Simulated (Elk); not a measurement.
**A metal with nuclear charge 44.77 (Ru–Rh)**

Fractional nuclear charges stand for the mean of neighbouring elements (the virtual-crystal approximation); no such atom exists.

Elk 11.2.3 (with local patches), all-electron APW+lo, LDA, scalar-relativistic bands, R·Kmax = 7.5, lmax = 8, energies extrapolated to zero smearing, Fermi–Dirac smearing of 0.082 eV, spheres of 2.31 bohr, meshes bcc 18×18×18, fcc 18×18×18, hcp 17×17×9; all structures at 13.15 Å³/atom, hcp at c/a = 1.62. For eight real non-magnetic metals such differences agreed with a second LAPW code within 2 meV/atom on the same meshes, but the meshes themselves leave up to 10 meV/atom. N(EF) comes from the interpolated density of states. The volume was set, not relaxed.

```csv
structure,"E − E(bcc, no spin) (meV/atom)","N(EF), interpolated DOS (states/eV/atom)"
bcc,0.0,2.04
fcc,-507.0,?
hcp,-483.5,?
```

(1) What belongs in the row "hcp", column "N(EF), interpolated DOS (states/eV/atom)"?

(2) Fill in "N(EF), interpolated DOS (states/eV/atom)" for the row "fcc".

Results:

(1) 1.31.

(2) 1.09.

Time and hardware: 3 timed runs behind this needed 30 to 72 s of wall time each, on one thread of Arm Neoverse N1. Launch command: `OMP_NUM_THREADS=1 elk`. The hosts were shared, so the times are rough.
